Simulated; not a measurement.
Level of theory: DFT PBE, scalar-relativistic, plane waves, PAW. Settings: cutoff 420 eV, Γ-centred meshes spaced at most about 0.3 Å⁻¹ (2π included), Gaussian smearing. No spin polarisation in the final relaxations.

These are static total energies at zero pressure. All come from trial cells, and lower structures may exist.

Question: Order these relaxed structures of ScF3 by energy, lowest first, with the energy over the lowest of them.
1.

```
Sc F
1.0
     5.60299    0.00000    0.00000
    -2.80149    4.85233    0.00000
     0.00000    0.00000    9.87375
Sc F
4 12
Cartesian
  0.0000 0.0000 4.9369
  0.0000 0.0000 0.0000
  2.8015 1.6174 2.4684
  0.0000 3.2349 7.4053
  2.8015 3.1952 3.7624
  4.1679 0.8286 3.7624
  1.4351 0.8286 3.7624
  1.3664 4.0238 6.1113
  -1.3664 4.0238 6.1113
  0.0000 1.6571 6.1113
  2.8015 3.1952 1.1744
  4.1679 0.8286 1.1744
  1.4351 0.8286 1.1744
  1.3664 4.0238 8.6993
  -1.3664 4.0238 8.6993
  0.0000 1.6571 8.6993
```

2.

```
Sc F
1.0
     5.34171    0.00000    0.00000
    -2.67086    4.62606    0.00000
     0.00000    0.00000    9.68257
Sc F
4 12
Cartesian
  0.0000 0.0000 4.8413
  0.0000 0.0000 0.0000
  2.6709 1.5420 2.4206
  0.0000 3.0840 7.2619
  2.1132 3.0675 3.6532
  4.2708 1.2622 3.6532
  1.6286 0.2963 3.6532
  1.0423 4.3297 6.0293
  -1.5999 3.3638 6.0293
  0.5577 1.5585 6.0293
  3.2285 3.0675 1.1881
  3.7131 0.2963 1.1881
  1.0709 1.2622 1.1881
  1.5999 3.3638 8.4945
  -1.0423 4.3297 8.4945
  -0.5577 1.5585 8.4945
```

Answer: 2 (0 meV/atom), 1 (21 meV/atom). Forms: 2 P-31c; 1 P6_3/mmc. Counting F atoms around Sc (those within 1.25 times the shortest such distance or 1.15 times the sum of covalent radii): cell 2 has Sc 6; cell 1 has Sc 6.

Cells relaxed within their symmetry can be saddle points. The P-31c cell of ScF3 came from shaking the P6_3/mmc one. The part of the Crystallography Open Database at hand lists ScF3 in space groups No. 155, 167, 191, 194, 221; sharing a group (P6_3/mmc) doesn't make a cell the listed structure. Some structure types and database cells were kept out of the candidates from the start, so a known form may be missing.

Time and hardware: of two of the runs behind this (PBE cell relaxation; inputs of 16 atoms), the shorter took 50 s of wall time and the longer 69 s, on one thread of Arm Neoverse V2. Launch command: `dft run input.yaml --threads 1 --pin off --max-ram 2560MiB --backend cpu --events-out ev --progress --plain --runs-dir out`. The hosts were shared with other jobs. The program was a development build.
